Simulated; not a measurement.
**EuCl2 (fluorite structure)**

The computed numbers are results of PBE+U (U_eff = 6 eV on Eu 4f), scalar-relativistic (collinear spin) in a plane-wave PAW code at 420 eV, Γ-centred 6×6×6 mesh, 0.05 eV Gaussian smearing. The datasets are the program's generated set soft_2.

```
Eu Cl
1.0
     0.00000    3.51061    3.51061
     3.51061    0.00000    3.51061
     3.51061    3.51061    0.00000
Eu Cl
1 2
Direct
  0.00000 0.00000 0.00000
  0.25000 0.25000 0.25000
  0.75000 0.75000 0.75000
```

This is a trial structure made by placing the elements on a prototype's sites, so it needn't be the stable form.

Magnetic state: ferromagnetic, site spin moments Eu 6.90 μB.

Cell and atoms are those of this level's equilibrium.

Elastic constants come from the stress of slightly strained cells with relaxed atoms, in GPa, Voigt order xx, yy, zz, yz, xz, xy in the Cartesian frame of the vectors above.

```
68.1 18.0 18.0  0.0  0.0  0.0
18.0 68.1 18.0  0.0  0.0  0.0
18.0 18.0 68.1  0.0  0.0  0.0
 0.0  0.0  0.0  8.5  0.0  0.0
 0.0  0.0  0.0  0.0  8.5  0.0
 0.0  0.0  0.0  0.0  0.0  8.5
```

**Question.** Work out the Voigt, Reuss and Hill moduli.

**Answer.** Voigt: K = (C11 + C22 + C33 + 2(C12 + C13 + C23))/9 = 35 GPa, G = (C11 + C22 + C33 − C12 − C13 − C23 + 3(C44 + C55 + C66))/15 = 15.1 GPa. Reuss, from the compliances S = C⁻¹: K = 35 GPa, G = 11.6 GPa. Hill means: K = 35 GPa, G = 13.3 GPa.

**Question.** And Young's modulus, Poisson's ratio, Pugh's ratio and the anisotropy?

**Answer.** E = 9KG/(3K + G) = 35 GPa, ν = (3K − 2G)/(6K + 2G) = 0.33, K/G = 2.60 (over the 1.75 that Pugh's rule, made for metals, takes as the line between brittle and ductile), universal anisotropy index 5G_V/G_R + K_V/K_R − 6 = 1.5. The eigenvalues of C are 8.5, 8.5, 8.5, 50, 50, 104 GPa, all positive.

**Question.** What sound velocities and Debye temperature follow for a polycrystal?

**Answer.** With a density of 4.277 g/cm³ (mean mass 74.3 u, 28.84 Å³/atom), K = 34.7 and G = 13.37 GPa from the unrounded constants, v_l = √((K + 4G/3)/ρ) = 3500 m/s and v_t = √(G/ρ) = 1770 m/s. The mean [(1/v_l³ + 2/v_t³)/3]^(−1/3) is 1980 m/s, and θ_D = (ħ/k_B)(6π²/V)^(1/3) v_m ≈ 190 K, with V the volume an atom. This is the low-temperature, elastic estimate.

For a cubic crystal three numbers say it all: C11 = 68.1, C12 = 18.0, C44 = 8.5 GPa. K = (C11 + 2C12)/3 = 34.7 GPa. The two shear moduli are C44 and C′ = (C11 − C12)/2 = 25.1 GPa, so Zener's ratio C44/C′ is 0.34: the crystal is stiffest along ⟨100⟩ and softest along ⟨111⟩. The Cauchy pressure C12 − C44 is 9.5 GPa; pair forces would make it zero if every atom sat on a centre of inversion, which isn't so here, so internal relaxation also enters.

The equation of state, an independent route, gives B0 = 35 GPa, against 35 GPa here.

Run time: 43 s on 2 threads of Intel(R) Xeon(R) Platinum 8259CL CPU @ 2.50GHz (Skylake/Cascade Lake), with other jobs on the host, peak memory 0.62 GiB.

These numbers lack spin–orbit coupling. Site moments are of spin, integrated over atomic spheres.
